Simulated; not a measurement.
Input

```yaml
crystal:
  lattice:
    - [-1.7173260895, 1.7173260895, 1.7173260895]
    - [1.7173260895, -1.7173260895, 1.7173260895]
    - [1.7173260895, 1.7173260895, -1.7173260895]
  atoms:
    - { symbol: Ge, position: [0.0, 0.0, 0.0] }
hamiltonian:
  xc: r2scan
  pseudopotentials:
    kind: paw
    paw:
      Ge: "pseudopotentials/Ge.paw"
basis:
  ecutwfc: 500
  fft_grid_basis: typed
kpoints:
  mp_grid: { grid: [15, 15, 15], shift: [0, 0, 0] }
magnetization:
  spin_polarized: false
scf:
  occupations: { method: fermi_dirac, width: 0.1 }
  lower_state_search: "off"
output:
  stress: true
```

Output

```
Engine: dft, x86_64-unknown-linux-gnu
Pseudopotentials: kind: paw
Pseudopotential: Ge, paw, valence charge 14, recommended cutoff 500 eV (meta_gga) 
Functional definition: r2SCAN
  parameter k0 = 0.174
  parameter k1 = 0.065
  parameter a1 = 4.9479
  exchange = r2scan_x(k0 = k0, k1 = k1, a1 = a1)
  correlation = r2scan_c
Crystal: 1 atoms, lattice volume = 20.259 Å³
Basis set: ecut = 500 eV, 531 PW (Γ), exchange–correlation on 96×96×96 points (64 copies of the dense FFT grid, shifted against one another)
Bands: 11, of which v1, the nominal top of the filled ones, is band 7 counted from 1 (6 counted from 0)
Symmetry: 48 space group operations
Space group: Im-3m (ITA 229), of the structure as read, at distance tolerance 2.7e-5 Å
k-points: 120 of 3375
Non-local potential: Ge, projectors of the file, l = 0: 2, l = 1: 2, l = 2: 3, l = 3: 1
PAW form: soft (Blöchl's): semilocal exchange-correlation on the pseudo side does not see the compensation charge
PAW frozen core: Ge, regenerated for the run's functional (the file was generated under x = pbe(κ = 0.804, μ = 0.2195149727645171), c = pbe(β = 0.06672455060314922))
PAW one-centre angular grid: Ge, 590 points (default); XC on 160 Gauss nodes
Initial density: superposition of atomic densities (neutral atoms: chi_scale 0, normalization atom), corrected by the library's trained network
Initial wavefunctions: pseudopotential atomic-orbital guess
Functional: x = r2scan, c = r2scan; τ floored in thin density (d = 2e-4 eV/Å³)
SCF iter   1: F=-4302.301508 eV  HF=-4302.300849 eV  |F-HF|=6.59e-4  |Δ(HF+E_count)|=         —  Δρ=6.59e-3  dr2=2.46e-3  dr2_τ=1.71e-4  ethr=1.77e-3  ⟨swp⟩=5.2  Hψ=7310  notcnv=0
SCF iter   2: F=-4302.305967 eV  HF=-4302.305507 eV  |F-HF|=4.60e-4  |Δ(HF+E_count)|=   4.66e-3  Δρ=1.86e-3  dr2=2.09e-4  dr2_τ=7.88e-6  ethr=1.76e-5  ⟨swp⟩=2.0  Hψ=3584  notcnv=0  defer=16
SCF iter   3: F=-4302.306075 eV  HF=-4302.305923 eV  |F-HF|=1.52e-4  |Δ(HF+E_count)|=   4.16e-4  Δρ=1.13e-3  dr2=7.38e-5  dr2_τ=2.33e-6  ethr=1.49e-6  ⟨swp⟩=2.7  Hψ=1987  notcnv=0  defer=16
SCF iter   4: F=-4302.306117 eV  HF=-4302.306116 eV  |F-HF|=1.17e-6  |Δ(HF+E_count)|=   1.93e-4  Δρ=6.30e-5  dr2=5.17e-7  dr2_τ=1.44e-8  ethr=5.27e-7  ⟨swp⟩=2.0  Hψ=1566  notcnv=0  defer=16
iter 5 did not close the SCF: its close was put off for the readings that it lacked (scf_convergence_deferred on its scf_iter line)
SCF iter   5: F=-4302.306118 eV  HF=-4302.306118 eV  |F-HF|=1.34e-7  |Δ(HF+E_count)|=   1.37e-6  Δρ=1.61e-5  dr2=3.88e-8  dr2_τ=3.09e-10  ethr=3.70e-9  ⟨swp⟩=3.0  Hψ=2184  notcnv=0  defer=16
SCF iter   6: F=-4302.306118 eV  HF=-4302.306118 eV  |F-HF|=2.81e-9  |Δ(HF+E_count)|=   1.74e-7  Δρ=1.80e-6  dr2=4.75e-10  dr2_τ=1.05e-11  ethr=2.77e-10  ⟨swp⟩=2.0  Hψ=4339  notcnv=0
SCF 1 converged in 6 iterations: F = -4302.306118 eV  dr2 = 4.75e-10
SCF converged after 6 iterations
Free energy (F): -4302.306118 eV
Harris-Foulkes:  -4302.306118 eV  (|F-HF|=2.81e-9)
Internal energy: -4302.287001 eV  (E = F + TS)
E sigma→0 (E₀):  -4302.296559 eV
Entropy (-TS):   -0.019117 eV (-19.117 meV/atom)
Fermi energy:    9.951710 eV
--- Per-component energies (eV) ---
  E_band       = -136.127470
  E_kinetic    = 108.764229
  E_local      = -2185.005062  (includes V_loc(G=0)·N_el)
  E_nonlocal   = 416.015268
  E_hartree    = 952.620327
  E_xc         = -68.357121
  E_vxc        = -67.187651  (∫ρ·V_xc dr)
  E_paw        = -2030.019132  (= ΣΔE_a)
  E_vpaw       = -317.958834  (= ΣTr[D̂ρ^β])
  E_aug_tail   = 0.000015  (compensation charges beyond the density's cutoff)
  E_vtau       = 4.004343  (kinetic-family band-sum trace: ∫τ·v_τ [+ j·A + Jᵃ·Aᵃ] dr)
  E_ewald      = -1495.219760
  E_core_change = -1.085766  (= ΣΔE_core)
  E_smearing   = -0.019117  (= −TS)
  E_closure    = 0.000000  (closes the sum)
  Σ components = -4302.306118   (vs F -4302.306118, Δ=0.00e0)
--- Stress (GPa, compression-positive) ---
       -4.799313       0.000000       0.000000
        0.000000      -4.799313      -0.000000
        0.000000      -0.000000      -4.799313
  P = ⅓ Tr σ = -4.7993 GPa (-47.993 kbar)
```

Launched by

```sh
dft run input.yaml --threads 1 --pin off --max-ram 3584MiB --backend cpu --events-out ev --progress --plain --runs-dir out
```

On 1 thread of Intel(R) Xeon(R) Platinum 8259CL CPU @ 2.50GHz (Skylake/Cascade Lake) (shared host) this took about 4.7 s of wall time and 4.7 s of CPU time.
